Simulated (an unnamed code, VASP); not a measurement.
**Ir in VASP and in the unnamed code**

```
Ir
1.0
     5.02927    0.00000    0.00000
    -2.51463    4.35547    0.00000
     0.00000    0.00000    2.90603
Ir
2
Direct
  0.33333 0.66667 0.50000
  0.66667 0.33333 0.50000
```

Alike in both runs: task relaxation of cell and atoms; functional PBE; k mesh 6 × 6 × 6; occupations gaussian, width 0.1 eV; no spin polarisation.

|  | VASP | unnamed code |
| --- | --- | --- |
| version | VASP 6.6.1 | unnamed code |
| potentials or method | VASP PAW PBE potentials, release 64 (Ir) | scalar-relativistic, plane waves, PAW |
| plane-wave cutoff (eV) | 600 | 420 |
| valence electrons in the cell | 18 | 34 |

VASP gave:

| Quantity | Value |
| --- | --- |
| gap on the k mesh at the Fermi level, each at its own relaxed structure (eV) | none |
| relaxed volume (Å³/atom) | 20.30 |
| relaxed cell length with the largest relative difference (Å) | 2.573 |
| energy change over the relaxation (meV/atom) | -1577 |

Task: What did the unnamed code give for the same quantities?

Result: gap on the k mesh at the Fermi level, each at its own relaxed structure (eV): none; relaxed volume (Å³/atom): 20.29; relaxed cell length with the largest relative difference (Å): 2.575; energy change over the relaxation (meV/atom): -1585.

A gap of «none» marks a metal or a gap that the smearing closes. The two sets of potentials don't hold the same shells in valence.

Caveats: the k mesh is coarse (spacing up to 0.36 Å⁻¹), so the values aren't converged; the volume moved by over 15 % (VASP). Spin-orbit coupling is left out, which matters for the levels of Ir.

Time and hardware:

- unnamed code: 13 s of wall time on 1 thread of an Arm Neoverse V1, started by `dft run input.yaml --threads 1 --pin off --max-ram 2560MiB --backend cpu --events-out ev --progress --plain --runs-dir out`.

Each run was timed once on a host shared with other jobs, which can slow it. The unnamed code's time covers its whole relaxation, of 7 steps. The unnamed code was a development build. These times show the scale of the cost.
